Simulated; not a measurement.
## Ge started on a B site in zincblende BN, 64 atoms, charge −1

The calculation used an electronic-structure code, DFT, PBEsol, PAW, plane waves.

The input as it was run:

```yaml
crystal:
  lattice:
    - [7.211591, 0.000000, 0.000000]
    - [0.000000, 7.211591, 0.000000]
    - [0.000000, 0.000000, 7.211591]
  atoms:
    - { symbol: B, position: [0.998189, 0.001329, 0.998513] }
    - { symbol: B, position: [0.004672, 0.000663, 0.501067] }
    - { symbol: B, position: [0.999779, 0.501507, 0.002665] }
    - { symbol: B, position: [0.002484, 0.504290, 0.493744] }
    - { symbol: B, position: [0.496144, 0.001603, 0.002193] }
    - { symbol: B, position: [0.499001, 0.002330, 0.499798] }
    - { symbol: B, position: [0.500004, 0.495135, 0.000147] }
    - { symbol: B, position: [0.246148, 0.248706, 0.007277] }
    - { symbol: B, position: [0.248110, 0.247973, 0.502154] }
    - { symbol: B, position: [0.248966, 0.751824, 0.995493] }
    - { symbol: B, position: [0.247469, 0.751205, 0.497255] }
    - { symbol: B, position: [0.754529, 0.249705, 0.997639] }
    - { symbol: B, position: [0.750101, 0.252096, 0.502553] }
    - { symbol: B, position: [0.746357, 0.749471, 0.000806] }
    - { symbol: B, position: [0.750834, 0.749754, 0.501621] }
    - { symbol: B, position: [0.251941, 0.000680, 0.254051] }
    - { symbol: B, position: [0.254484, 0.998128, 0.748820] }
    - { symbol: B, position: [0.250130, 0.503207, 0.247783] }
    - { symbol: B, position: [0.252979, 0.504618, 0.746238] }
    - { symbol: B, position: [0.749248, 0.000920, 0.252780] }
    - { symbol: B, position: [0.751437, 0.001829, 0.751221] }
    - { symbol: B, position: [0.743668, 0.502758, 0.250527] }
    - { symbol: B, position: [0.748994, 0.502781, 0.748456] }
    - { symbol: B, position: [0.001189, 0.250839, 0.251615] }
    - { symbol: B, position: [0.999004, 0.252970, 0.751763] }
    - { symbol: B, position: [0.997061, 0.744600, 0.242736] }
    - { symbol: B, position: [0.994229, 0.746825, 0.742957] }
    - { symbol: B, position: [0.500949, 0.253610, 0.249725] }
    - { symbol: B, position: [0.496847, 0.250856, 0.753667] }
    - { symbol: B, position: [0.497835, 0.748470, 0.252430] }
    - { symbol: B, position: [0.500571, 0.751081, 0.753335] }
    - { symbol: Ge, position: [0.502343, 0.501162, 0.494363] }
    - { symbol: N, position: [0.123370, 0.124183, 0.124760] }
    - { symbol: N, position: [0.126460, 0.124434, 0.632461] }
    - { symbol: N, position: [0.126871, 0.622129, 0.129832] }
    - { symbol: N, position: [0.127295, 0.629441, 0.626217] }
    - { symbol: N, position: [0.629499, 0.125131, 0.129076] }
    - { symbol: N, position: [0.622632, 0.121482, 0.625295] }
    - { symbol: N, position: [0.628349, 0.624941, 0.126264] }
    - { symbol: N, position: [0.623570, 0.627615, 0.625256] }
    - { symbol: N, position: [0.375818, 0.380879, 0.121205] }
    - { symbol: N, position: [0.377281, 0.374707, 0.624328] }
    - { symbol: N, position: [0.375989, 0.874310, 0.124753] }
    - { symbol: N, position: [0.379493, 0.873359, 0.627114] }
    - { symbol: N, position: [0.873326, 0.376794, 0.123877] }
    - { symbol: N, position: [0.877524, 0.371302, 0.625856] }
    - { symbol: N, position: [0.872846, 0.876223, 0.130113] }
    - { symbol: N, position: [0.869167, 0.877130, 0.618416] }
    - { symbol: N, position: [0.376978, 0.120594, 0.373321] }
    - { symbol: N, position: [0.372164, 0.120812, 0.867409] }
    - { symbol: N, position: [0.375509, 0.619835, 0.375581] }
    - { symbol: N, position: [0.371841, 0.624812, 0.881977] }
    - { symbol: N, position: [0.874958, 0.123990, 0.372236] }
    - { symbol: N, position: [0.875759, 0.125779, 0.873587] }
    - { symbol: N, position: [0.874978, 0.624247, 0.377523] }
    - { symbol: N, position: [0.872216, 0.626769, 0.868797] }
    - { symbol: N, position: [0.124816, 0.375311, 0.373982] }
    - { symbol: N, position: [0.123756, 0.373184, 0.875551] }
    - { symbol: N, position: [0.125841, 0.876819, 0.373372] }
    - { symbol: N, position: [0.125567, 0.876475, 0.872344] }
    - { symbol: N, position: [0.628520, 0.371291, 0.371245] }
    - { symbol: N, position: [0.624318, 0.374868, 0.876275] }
    - { symbol: N, position: [0.624065, 0.875342, 0.372030] }
    - { symbol: N, position: [0.620977, 0.873124, 0.869392] }
  symmetry: { detect: false }
kpoints:
  mp_grid: { grid: [1, 1, 1], shift: [0.25, 0.25, 0.25] }
hamiltonian:
  xc: pbesol
total_charge: -1
scf:
  occupations: { method: fermi_dirac, width: 0.01 }
relax:
  f_tol: 0.03
  max_steps: 80
  escape_saddle: false
  adjacent_minimum: "off"
output:
  forces: true
  eigenvalues: true
  populations: true
  charged_corrections: { epsilon: 7.1 }
```

Launch command:

```sh
dft run in.yaml --threads 8 --pin off --max-ram 17100MiB --runs-dir r --events-out ev --progress --plain
```

The program printed, less machine lines and repeats, with […] for rows cut from tables:

```
Pseudopotentials: kind: paw
Functional definition: PBEsol
  exchange = pbesol_x
  correlation = pbesol_c
Crystal: 64 atoms, lattice volume = 375.054 Å³
Basis set: ecut = 420 eV, 7249 PW (Γ), exchange–correlation on 100×100×100 points (8 copies of the dense FFT grid, shifted against one another)
Bands: 198, of which v1, the nominal top of the filled ones, is band 134 counted from 1 (133 counted from 0)
Symmetry: 1 space group operations
k-points: 1
Non-local potential: B, projectors of the file, l = 0: 2, l = 1: 2, l = 2: 1
Non-local potential: Ge, projectors of the file, l = 0: 2, l = 1: 2, l = 2: 3, l = 3: 1
Non-local potential: N, projectors of the file, l = 0: 2, l = 1: 2, l = 2: 1
PAW form: soft (Blöchl's): semilocal exchange-correlation on the pseudo side does not see the compensation charge
[…]
Initial density: superposition of atomic densities (neutral atoms scaled as one to the charged cell's electrons: chi_scale 0, normalization atom), corrected by the library's trained network
Initial wavefunctions: pseudopotential atomic-orbital guess
Functional: x = pbesol(κ = 0.804, μ = 0.12345679012345678), c = pbesol(β = 0.046)
SCF iter   1: F=—  HF=-21151.725726 eV  |F-HF|=—  |Δ(HF+E_count)|=         —  Δρ=1.95e-2  dr2=1.34e0  ethr=1.77e-3  ⟨swp⟩=6.0  Hψ=860  notcnv=0  defer=25
[…]
SCF iter   2: F=—  HF=-21151.336461 eV  |F-HF|=—  |Δ(HF+E_count)|=   3.89e-1  Δρ=5.91e-3  dr2=1.42e-1  ethr=4.99e-4  ⟨swp⟩=2.0  Hψ=326  notcnv=0  defer=55
[…]
SCF 1 converged in 7 iterations: F = -21151.300212 eV  dr2 = 1.99e-5
[…]
relax step   1: F+E_penalty+E_count = -21151.30021234 eV  Δ(F+E_penalty+E_count) = +0.000e0 eV  max|allowed force component| = 1.036e1 eV/Å  Δτ_max = 0.0000 Å  (7 SCF iters, dr2 threshold 2.25e-5 eV, accepted)
Initial density: handed on by an earlier stage of this run
Initial wavefunctions: those handed on with the density
[…]
[…]
SCF 2 converged in 6 iterations: F = -21156.573120 eV  dr2 = 5.67e-6
[…]
relax step   2: F+E_penalty+E_count = -21156.57312037 eV  Δ(F+E_penalty+E_count) = -5.273e0 eV  max|allowed force component| = 3.822e0 eV/Å  Δτ_max = 0.1288 Å  (6 SCF iters, dr2 threshold 1.00e-4 eV, accepted)
[…]
relax step   3: F+E_penalty+E_count = -21153.43007409 eV  Δ(F+E_penalty+E_count) = +3.143e0 eV  max|allowed force component| = 4.310e0 eV/Å  Δτ_max = 0.2000 Å  (6 SCF iters, dr2 threshold 1.00e-4 eV, rejected (line search))
[…]
relax step   4: F+E_penalty+E_count = -21157.85571108 eV  Δ(F+E_penalty+E_count) = -1.283e0 eV  max|allowed force component| = 8.216e-1 eV/Å  Δτ_max = 0.0975 Å  (8 SCF iters, accepted)
[…]
relax step   5: F+E_penalty+E_count = -21157.97522161 eV  Δ(F+E_penalty+E_count) = -1.195e-1 eV  max|allowed force component| = 6.566e-1 eV/Å  Δτ_max = 0.0458 Å  (5 SCF iters, dr2 threshold 4.22e-5 eV, accepted)
[…]
relax step   6: F+E_penalty+E_count = -21158.02843904 eV  Δ(F+E_penalty+E_count) = -5.322e-2 eV  max|allowed force component| = 5.270e-1 eV/Å  Δτ_max = 0.0888 Å  (5 SCF iters, dr2 threshold 2.69e-5 eV, accepted)
[…]
relax step   7: F+E_penalty+E_count = -21158.11320960 eV  Δ(F+E_penalty+E_count) = -8.477e-2 eV  max|allowed force component| = 6.820e-1 eV/Å  Δτ_max = 0.0129 Å  (4 SCF iters, dr2 threshold 1.00e-4 eV, accepted)
[…]
relax step   8: F+E_penalty+E_count = -21158.17412013 eV  Δ(F+E_penalty+E_count) = -6.091e-2 eV  max|allowed force component| = 6.157e-1 eV/Å  Δτ_max = 0.1058 Å  (5 SCF iters, dr2 threshold 1.00e-4 eV, accepted)
[…]
relax step   9: F+E_penalty+E_count = -21158.19988032 eV  Δ(F+E_penalty+E_count) = -2.576e-2 eV  max|allowed force component| = 2.941e-1 eV/Å  Δτ_max = 0.0397 Å  (5 SCF iters, dr2 threshold 1.00e-4 eV, accepted)
[…]
preconditioner: auto → Resta (q_TF=auto, 2.580 Å⁻¹)  ε∞=4.0  [insulator: Δε(μ)=1.163 eV  Ē_g=18.171 eV  σ=0.010 eV  W_gap=1.00  n_scr=92 (ndim 8)  ℏωp=31.4 eV  f_vac=0.000  D(μ)=0.00/eV (n_scr^D=0)  ε∞_Penn≈4.0]
[…]
SCF 10 converged in 4 iterations: F = -21158.211179 eV  dr2 = 7.80e-6
relax step  10: F+E_penalty+E_count = -21158.21117928 eV  Δ(F+E_penalty+E_count) = -1.130e-2 eV  max|allowed force component| = 6.926e-2 eV/Å  Δτ_max = 0.0214 Å  (4 SCF iters, dr2 threshold 1.97e-5 eV, accepted)
[…]
preconditioner: auto → Resta (q_TF=auto, 2.580 Å⁻¹)  ε∞=4.0  [insulator: Δε(μ)=1.197 eV  Ē_g=18.167 eV  σ=0.010 eV  W_gap=1.00  n_scr=92 (ndim 8)  ℏωp=31.4 eV  f_vac=0.000  D(μ)=0.00/eV (n_scr^D=0)  ε∞_Penn≈4.0]
[…]
SCF 11 converged in 6 iterations: F = -21158.212442 eV  dr2 = 1.61e-8
relax step  11: F+E_penalty+E_count = -21158.21244239 eV  Δ(F+E_penalty+E_count) = -1.263e-3 eV  max|allowed force component| = 3.129e-2 eV/Å  Δτ_max = 0.0091 Å  (6 SCF iters, accepted)
[…]
preconditioner: auto → Resta (q_TF=auto, 2.580 Å⁻¹)  ε∞=4.0  [insulator: Δε(μ)=1.174 eV  Ē_g=18.167 eV  σ=0.010 eV  W_gap=1.00  n_scr=92 (ndim 8)  ℏωp=31.4 eV  f_vac=0.000  D(μ)=0.00/eV (n_scr^D=0)  ε∞_Penn≈4.0]
[…]
SCF iter   3: F=—  HF=-21158.212645 eV  |F-HF|=—  |Δ(HF+E_count)|=   7.06e-4  Δρ=2.29e-5  dr2=1.50e-6  ethr=1.00e-8  ⟨swp⟩=2.0  Hψ=274  notcnv=0  defer=58
SCF iter   4: F=-21158.212644 eV  HF=-21158.212644 eV  |F-HF|=2.70e-8  |Δ(HF+E_count)|=   3.33e-7  Δρ=6.06e-6  dr2=8.68e-8  ethr=3.73e-11  ⟨swp⟩=8.0  Hψ=956  notcnv=0
SCF 12 converged in 4 iterations: F = -21158.212644 eV  dr2 = 8.68e-8
relax step  12: F+E_penalty+E_count = -21158.21264423 eV  Δ(F+E_penalty+E_count) = -2.018e-4 eV  max|allowed force component| = 2.043e-2 eV/Å  Δτ_max = 0.0017 Å  (4 SCF iters, accepted)
SCF converged after 4 iterations
Free energy (F): -21158.212644 eV
Harris-Foulkes:  -21158.212644 eV  (|F-HF|=2.70e-8)
Internal energy: -21158.212644 eV  (E = F + TS)
E sigma→0 (E₀):  -21158.212644 eV
Fermi energy:    16.515824 eV
--- Per-component energies (eV) ---
  E_band       = 861.294378
  E_kinetic    = 6059.641858
  E_local      = -7936.080439  (includes V_loc(G=0)·N_el)
  E_nonlocal   = 2242.268052
  E_hartree    = 2651.790096
  E_xc         = -3035.597899
  E_vxc        = -3764.144573  (∫ρ·V_xc dr)
  E_paw        = -8265.824517  (= ΣΔE_a)
  E_vpaw       = -1043.970637  (= ΣTr[D̂ρ^β])
  E_aug_tail   = 0.003555  (compensation charges beyond the density's cutoff)
  E_ewald      = -12876.686488
  E_core_change = 2.273138  (= ΣΔE_core)
  E_smearing   = -0.000000  (= −TS)
  E_closure    = -0.000000  (closes the sum)
  E_deformation_potential = -21.433815  (in the stress; not in F)
  Σ components = -21158.212644   (vs F -21158.212644, Δ=0.00e0)
--- Forces (eV/Å), atoms counted from 1 ---
  atom   1  B      0.00117662    -0.00165542    -0.00051132
  atom   2  B     -0.00138546     0.00433309    -0.00179422
  atom   3  B     -0.00166782    -0.00019367     0.00146026
  atom   4  B      0.00290571    -0.00361261    -0.00065710
  atom   5  B     -0.00195255     0.00122088     0.00085040
  atom   6  B     -0.00027468    -0.00197124    -0.00138664
  atom   7  B      0.00128756    -0.00060835    -0.00246959
  atom   8  B      0.00180728    -0.00081925    -0.00135452
  atom   9  B     -0.00014612     0.00414548    -0.00174025
  atom  10  B      0.00013283     0.00063547     0.00179787
  atom  11  B      0.00321142    -0.00312362     0.00114061
  atom  12  B     -0.00065786     0.00440275     0.00102088
  atom  13  B      0.00225482    -0.00528924    -0.00056000
  atom  14  B      0.00098770    -0.00112554     0.00001895
  atom  15  B      0.01338963     0.01578296     0.01919660
  atom  16  B      0.00141694    -0.00004957    -0.00353705
  atom  17  B     -0.00177145    -0.00042838     0.00216641
  atom  18  B     -0.00219901    -0.00497933     0.00139023
  atom  19  B      0.00254554    -0.00151882    -0.00190910
  atom  20  B      0.00000222     0.00022857     0.00007088
  atom  21  B     -0.00076095     0.00258805    -0.00031635
  atom  22  B     -0.00771624     0.00960568     0.00697660
  atom  23  B     -0.00090747    -0.00597920     0.00202396
  atom  24  B     -0.00113616     0.00356367    -0.00015350
  atom  25  B      0.00054256    -0.00144715    -0.00004966
  atom  26  B      0.00104331    -0.00161288     0.00055231
  atom  27  B      0.00288893     0.00063280     0.00296965
  atom  28  B     -0.00135595    -0.00117575    -0.00205721
  atom  29  B     -0.00011637     0.00256223     0.00088893
  atom  30  B      0.00314207    -0.00611820     0.00575411
  atom  31  B     -0.00537871    -0.00355693    -0.00077414
  atom  32  Ge    -0.01740248    -0.00322561     0.01379523
  atom  33  N      0.00320902    -0.00131883     0.00159062
  atom  34  N     -0.00684009     0.00238264     0.00051730
  atom  35  N     -0.00205122    -0.00095642    -0.00226456
  atom  36  N      0.00287015     0.00169389    -0.00197683
  atom  37  N     -0.00507834     0.00288055     0.00077827
  atom  38  N      0.00900200    -0.00196753     0.00025174
  atom  39  N      0.00425683     0.00189256    -0.01068933
  atom  40  N      0.00013057     0.00513678    -0.01755538
  atom  41  N     -0.00024559    -0.00355413    -0.00201343
  atom  42  N     -0.00026026     0.00621639     0.00104693
  atom  43  N     -0.00211157     0.00619159    -0.00085257
  atom  44  N     -0.00159100    -0.00270237     0.00175638
  atom  45  N      0.00314048    -0.00108004    -0.00169976
  atom  46  N      0.00390985    -0.00338788     0.00152681
  atom  47  N      0.00027721    -0.00338542    -0.00155856
  atom  48  N     -0.00233663     0.00196332    -0.00392040
  atom  49  N      0.00121452     0.00008609    -0.00574684
  atom  50  N      0.00043538     0.00196168     0.00591126
  atom  51  N     -0.00578473     0.00903327     0.00233797
  atom  52  N      0.00125928    -0.00037025    -0.00321361
  atom  53  N     -0.00018193    -0.00046815     0.00835199
  atom  54  N      0.00009557    -0.00061793    -0.00531503
  atom  55  N      0.00076279    -0.00090242    -0.00654009
  atom  56  N     -0.00119661    -0.00034086     0.00320178
  atom  57  N     -0.00176507     0.00153426     0.00084179
  atom  58  N      0.00136788     0.00125081    -0.00124614
  atom  59  N     -0.00173911    -0.00027985     0.00033100
  atom  60  N     -0.00196716    -0.00081978    -0.00141968
  atom  61  N      0.00796378    -0.02042984    -0.00746692
  atom  62  N     -0.00025328     0.00114966     0.00161943
  atom  63  N     -0.00110016    -0.00174612     0.00011029
  atom  64  N      0.00075726    -0.00013225     0.00051510
  max |Σ_I F_I| component: 1.24e-4 eV/Å
--- Charged-cell corrections in eV (Makov–Payne, q = -1.000 e, ε = 7.100) ---
  F (periodic)     = -21158.212644  (uncorrected; the corrections below are reported, never added to it)
  E_corr1          = +0.398967  (monopole, q²α_M/2εL)
  F Makov-Payne    = -21157.813677  (F + E_corr1; no measured alignment; for a localised charge, not one spread in a band: unchecked)
--- Band table (eV) ---
  k-point 0: bands = ["-11.6924", "-11.6825", "-11.4485", "-11.3507", "-11.3479", "-8.4208", "-7.4504", "-7.4373", "-7.3713", "-6.4875", "-6.4849", "-6.4078", "-5.6616", "-5.5636", "-5.5126", "-5.4743", "-4.8831", "-4.8226", "-4.7820", "-4.7365", "-4.6789", "-4.6051", "-4.4648", "-4.3798", "-4.1330", "-3.6521", "-3.6412", "-3.5845", "-3.4690", "-3.4541", "-3.2358", "-3.2305", "-3.1479", "-3.1428", …
--- Relaxed structure (12 steps of the walk, 11 accepted, 0 SCFs on fresh bases) ---
  F+E_penalty+E_count = -21158.21264423 eV   max|allowed force component| = 2.043e-2 eV/Å
  atoms:
    - { symbol: B, position: [0.9997733469180211, 0.00013032642225420846, 0.9993580992919731] }
    - { symbol: B, position: [0.00014477451991907025, 0.0004981903433047357, 0.4995408127007412] }
    - { symbol: B, position: [1.0001431822181899, 0.49967956718932954, -0.000890555360513945] }
    - { symbol: B, position: [-6.408959858499445e-5, 0.5002683695687874, 0.4989731611170807] }
    - { symbol: B, position: [0.49931092408902655, 0.0004658204389025645, -0.0008535945129160911] }
    - { symbol: B, position: [0.49990580859091305, 0.000328257592981081, 0.4989723480640185] }
    - { symbol: B, position: [0.5004237918807221, 0.5007836746095523, -0.0008895207174294996] }
    - { symbol: B, position: [0.24960686133777962, 0.24996261767072214, -0.00044781626172650524] }
    - { symbol: B, position: [0.24800519230267074, 0.2483422254832838, 0.49963609403712766] }
    - { symbol: B, position: [0.24842270392969135, 0.750613965282945, 0.9994811843877076] }
    - { symbol: B, position: [0.23809277243578766, 0.7546411845414321, 0.49823502129199077] }
    - { symbol: B, position: [0.7502429672288884, 0.2487380371581412, 0.9994551075293875] }
    - { symbol: B, position: [0.7542676782765683, 0.2385484508815727, 0.4982419443206977] }
    - { symbol: B, position: [0.7495986986529374, 0.7499649528178725, -0.0009298872209391452] }
    - { symbol: B, position: [0.7484496914958984, 0.7488196677344982, 0.49775587149164435] }
    - { symbol: B, position: [0.24800754628711227, 0.00023083000151672144, 0.2490143903934881] }
    - { symbol: B, position: [0.24915885535745635, 1.0004707918947549, 0.749901851828441] }
    - { symbol: B, position: [0.23866776590443484, 0.501666618597889, 0.2456604389866188] }
    - { symbol: B, position: [0.24775000726364022, 0.4999648663975284, 0.751248861384296] }
    - { symbol: B, position: [0.7490019278956705, 0.00018415327871440794, 0.24971698432737174] }
    - { symbol: B, position: [0.7498297898826479, 0.0003245681206013701, 0.750883609178824] }
    - { symbol: B, position: [0.7471534504677304, 0.5026637978528159, 0.251586235522581] }
    - { symbol: B, position: [0.753674615233963, 0.5015657584228815, 0.7602539112855604] }
    - { symbol: B, position: [-9.339180229472535e-5, 0.24832237307543498, 0.24900705825469424] }
    - { symbol: B, position: [1.000121010398374, 0.24950121660751814, 0.7499071057623179] }
    - { symbol: B, position: [0.9997954737036594, 0.7493763173368945, 0.2497085064926511] }
    - { symbol: B, position: [0.9999615803462029, 0.7501892138533371, 0.7508856407705145] }
    - { symbol: B, position: [0.5013031291385053, 0.23907645243630987, 0.24567728745101017] }
    - { symbol: B, position: [0.49959358063586273, 0.24810657019586854, 0.7512368028608538] }
    - { symbol: B, position: [0.5025100699576741, 0.7472910506919141, 0.2518132655099326] }
    - { symbol: B, position: [0.5012078195507734, 0.7540472185247392, 0.7602620073410221] }
    - { symbol: Ge, position: [0.5219576127088849, 0.5223730344711364, 0.4765669657740124] }
    - { symbol: N, position: [0.12508379226329894, 0.1254402099092561, 0.12413430893731624] }
    - { symbol: N, position: [0.12451991457779263, 0.12484275428894474, 0.6249788331731636] }
    - { symbol: N, position: [0.1207389606762557, 0.6255318549789642, 0.12041745769380516] }
    - { symbol: N, position: [0.12288844922434522, 0.6255736652142267, 0.62615765658543] }
    - { symbol: N, position: [0.6251776147602748, 0.12110826777292641, 0.1204290578037617] }
    - { symbol: N, position: [0.6251922131816449, 0.12329744134283664, 0.6261325233919156] }
    - { symbol: N, position: [0.6251168326625757, 0.6254052526932464, 0.12054454187863074] }
    - { symbol: N, position: [0.6408135224135358, 0.6411610979201215, 0.6570299615842594] }
    - { symbol: N, position: [0.37525409170035906, 0.37562918346844576, 0.12656870359906663] }
    - { symbol: N, position: [0.3684388249743551, 0.3687780259540697, 0.6310964009473218] }
    - { symbol: N, position: [0.3740406673593573, 0.8778625227656627, 0.12273473115918543] }
    - { symbol: N, position: [0.3746129850021444, 0.8746057104920112, 0.6253150242222856] }
    - { symbol: N, position: [0.8775489137125105, 0.3743690613272541, 0.12270396942275405] }
    - { symbol: N, position: [0.8742259976740736, 0.37497488454720856, 0.625326479079388] }
    - { symbol: N, position: [0.8747391975118791, 0.8751210056892162, 0.1251806247590675] }
    - { symbol: N, position: [0.8773467220096847, 0.8776914787846399, 0.6260603214235511] }
    - { symbol: N, position: [0.37349512595238366, 0.12350861549035981, 0.3748174090332477] }
    - { symbol: N, position: [0.37482684380960907, 0.12515599766546265, 0.8754092694028758] }
    - { symbol: N, position: [0.34106337833836126, 0.6416687750302893, 0.35978752379813816] }
    - { symbol: N, position: [0.3737506770476432, 0.6256434558478077, 0.8767467532545726] }
    - { symbol: N, position: [0.8792819791076549, 0.12099808953050892, 0.37474846637944526] }
    - { symbol: N, position: [0.875490963274311, 0.12540605212724934, 0.8749042244618865] }
    - { symbol: N, position: [0.8786195517979872, 0.6248609965907131, 0.3752433408174964] }
    - { symbol: N, position: [0.8793505152820517, 0.6254832203698363, 0.8788751509680419] }
    - { symbol: N, position: [0.12313438278226452, 0.3738254912905328, 0.37479611196805707] }
    - { symbol: N, position: [0.12480718263293462, 0.3751750179701558, 0.8754265921812019] }
    - { symbol: N, position: [0.12060836761421244, 0.8796587184548285, 0.37476598154814916] }
    - { symbol: N, position: [0.1250616235269177, 0.8758496351848988, 0.8748984838670648] }
    - { symbol: N, position: [0.6413523920942615, 0.3416278510480777, 0.35976766421704753] }
    - { symbol: N, position: [0.6252809001257542, 0.374098152482715, 0.876727008701472] }
    - { symbol: N, position: [0.6245398084225215, 0.8790399738469451, 0.3752556184225348] }
    - { symbol: N, position: [0.6251214612783182, 0.879704400425154, 0.878887612034831] }
--- Löwdin populations: 64 sites ---
  site symbol       q [e]
     0      B      2.7155
     1      B      2.7318
[…]
    62      N      5.2738
    63      N      5.2683
  spilling = 0.003752 (of n_electrons = 268.000000)
```

Total energies depend on the potentials used, so only differences within one code and one set of settings carry meaning.

One k point and one spin start were run, so the state needn't be the lowest, and an added charge can sit in a band of the host.

Time: 36 s of wall time on 8 threads of a Neoverse-V2 processor, on a host shared with other runs; peak host memory 0.78 GiB.
